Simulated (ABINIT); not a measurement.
Crystal: CuO.

```
CELL_PARAMETERS angstrom
2.83633 0.00000 0.00000
-1.41816 2.45633 0.00000
0.00000 0.00000 2.76811
ATOMIC_POSITIONS crystal
Cu 0.00000 0.00000 0.00000
O 0.66667 0.33333 0.50000
```

Measurements of this composition are mostly on another form, of space group No. 15.

* Program: ABINIT 10.8.3 (patched build)
* Task: relaxation of cell and atoms
* Functional: PBEsol
* Potentials or basis: JTH PAW PBE v2.0
* Cutoff: 707 eV
* k mesh: 8 × 8 × 8
* Occupations: fermi-dirac, width 0.05 eV
* Spin: no spin polarisation

At the start: pressure -9.1 GPa; volume 9.64 Å³/atom.

How do energy, volume and symmetry change on relaxing?

Over 6 steps the energy falls by 22.1 meV/atom and the volume is 9.22 Å³/atom (-4.4 %); space group P-6m2 (No. 187, to 0.05 Å).

The path:
| step | energy change (eV) | largest force (eV/Å) | pressure (GPa) | volume (Å³) |
| --- | --- | --- | --- | --- |
| 1 | 0.0000 | 0.0000 | -9.05 | 19.29 |
| 2 | -0.0311 | 0.0000 | -4.11 | 18.76 |
| 3 | -0.0421 | 0.0000 | 1.43 | 18.27 |
| 4 | -0.0431 | 0.0000 | 0.89 | 18.33 |
| 5 | -0.0442 | 0.0000 | 0.03 | 18.44 |
| 6 | -0.0442 | 0.0000 | 0.00 | 18.44 |

Final structure:
```xyz
2
Lattice="2.8335 0.0000 0.0000 -1.4168 2.4539 0.0000 0.0000 0.0000 2.6527" Properties=species:S:1:pos:R:3 pbc="T T T"
Cu    0.0000    0.0000    0.0000
O     1.4168    0.8180    1.3263
```

Caveat: the PAW data sets were made with another functional, which shifts forces and pressure a little; an odd number of electrons without spin polarisation forces a metal; a magnetic or distorted state may lie lower; the run has no spin polarisation.

Cost: the PBEsol cell relaxation behind this (2 atoms in its input) needed 2.1 min of wall time on one thread of Intel Xeon 6975P-C (Granite Rapids). Launch command: `abinit run.abi > log 2>&1`. The host was shared, so the time is rough.
